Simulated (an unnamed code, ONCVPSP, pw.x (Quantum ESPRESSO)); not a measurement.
# From atom to crystal: ONCV potential for Al

Al (Z = 13), optimised norm-conserving Vanderbilt (ONCV), made with ONCVPSP 4.0.1 (PBE, scalar-relativistic). Core [Ne], reference 3s2 3p1. Waves: 3s: rc 1.90 bohr, ncon 4, nbas 7, qcut 3.3 1/bohr, 2 projectors, debl 2.7 Ha; 3p: rc 1.90 bohr, ncon 4, nbas 9, qcut 4.8 1/bohr, local; d scattering state at 0.11 Ha: rc 2.20 bohr, ncon 4, nbas 8, qcut 4.8 1/bohr, 2 projectors, debl 1.2 Ha. Local part: the p channel. Core correction: Teter function, fcfact 6, rcfact 1.15.

Crystal test: fcc Al in pw.x 7.5, no spin, 14³ k-points, Fermi–Dirac smearing 0.01 Ry, cutoffs 50/200 Ry. The reference is all-electron LAPW (unnamed code) with the same functional, mesh and smearing; V0 and B0 come from Birch–Murnaghan fits to the pressures at five volumes. Errors are pseudo minus all-electron; Δ is the rms difference of the E(V) curves that follow from these fits, minima aligned, over ±6 % about the mean V0. Mesh and smearing are coarse, so the numbers serve the comparison and aren't converged zero-temperature values; the lattice is a test structure that the element need not adopt.

All-electron: a0 = 4.040 Å (V0 = 16.49 Å³/atom), B0 = 76.6 GPa.

Problem. How far does the potential miss the all-electron equation of state?

Solution. mean pressure error (GPa): +0.38; a0 (Å): 4.047; a0 error (%): +0.17; B0 error (%): -1.4; Δ (meV/atom): 1.4.

| V (Å³/atom) | P all-electron (GPa) | P pseudo (GPa) |
| --- | --- | --- |
| 15.701 | 4.22 | 4.63 |
| 16.114 | 1.87 | 2.27 |
| 16.527 | -0.17 | 0.21 |
| 16.940 | -1.94 | -1.57 |
| 17.353 | -3.46 | -3.12 |

Problem. At the middle volume, how do free energy and pressure move when the wave cutoff is lowered (ecutrho kept at four times it)?

Solution.

| cutoff (Ry) | shift of F (meV/atom) | shift of P (GPa) |
| --- | --- | --- |
| 22 | +7.9 | -0.11 |
| 30 | +3.0 | +0.04 |
| 40 | +2.1 | +0.00 |

The run at the middle volume (104 k-points, 5 iterations) took about 3.7 s on one core of a shared host (Intel(R) Xeon(R) 6975P-C, 192 threads, 1488 GiB, load 84).
